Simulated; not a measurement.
## ZnS4 (C2)

The calculation used DFT PBE, scalar-relativistic, plane waves, PAW.

Settings: cutoff 420 eV, Γ-centred mesh 8×8×4 on the computed 5-atom cell, Gaussian smearing of 0.02 eV; no spin polarisation.

The structure is relaxed at this level of theory with its symmetry kept, and needn't be the ground state of this composition.

Space group C2 (No. 5). a = 6.415 Å, b = 4.811 Å, c = 7.511 Å, α = 90.00°, β = 107.67°, γ = 90.00°
| atom | site | symmetry | x | y | z |
| --- | --- | --- | --- | --- | --- |
| Zn | 2a | 2 | 0.0000 | 0.9682 | 0.0000 |
| S | 4c | 1 | 0.7212 | 0.2819 | 0.8229 |
| S | 4c | 1 | 0.1467 | 0.4850 | 0.5930 |

- Space group: C2 (No. 5)
- Volume per atom: 22.09 Å³
- Formation energy from the elements' standard states (uncorrected): -0.089 eV/atom
- Kohn–Sham band gap: 1.39 eV, indirect from (0.146, -0.323, 0.417) to (-0.052, -0.052, 0.422)
- Orbital (Löwdin) character of the top 1 eV of the valence band: S 3p 92 %
- Orbital (Löwdin) character of the lowest 1 eV of the conduction band: S 3p 79 %, S 3s 9 %, unprojected 8 %
- Electron masses at the edge by direction of the standard setting (m_e; one valley, along these axes only; no spin-orbit coupling): x: 0.77; y: 1.2; z: 0.81
- Hole masses at the edge by direction of the standard setting (m_e; one valley, along these axes only; no spin-orbit coupling): x: 2.2; y: 0.76; z: 0.56
- Bulk modulus: 24 GPa
- Its pressure derivative: 5.3
- Bader charge by site (e): Zn (1 in the cell) 0.88, S (2 in the cell) -0.48, S (2 in the cell) 0.04

The cell was found from a proposed guess, not taken from experiment. Kohn–Sham gaps at this level usually fall short of measured ones. Löwdin shares on free-atom orbitals overweight diffuse shells in the empty bands.

Wall time of the runs with 5 atoms in the input, where recorded: PBE cell relaxation (2 runs), 42 s to 2.9 min each; PBE single point, 2.7 min. They ran on one thread of Arm Neoverse V1. Launch command: `dft run input.yaml --threads 1 --pin off --max-ram 2560MiB --backend cpu --events-out ev --progress --plain --runs-dir out`. This isn't a like-for-like benchmark. The hosts were shared with other jobs. The program was a development build.
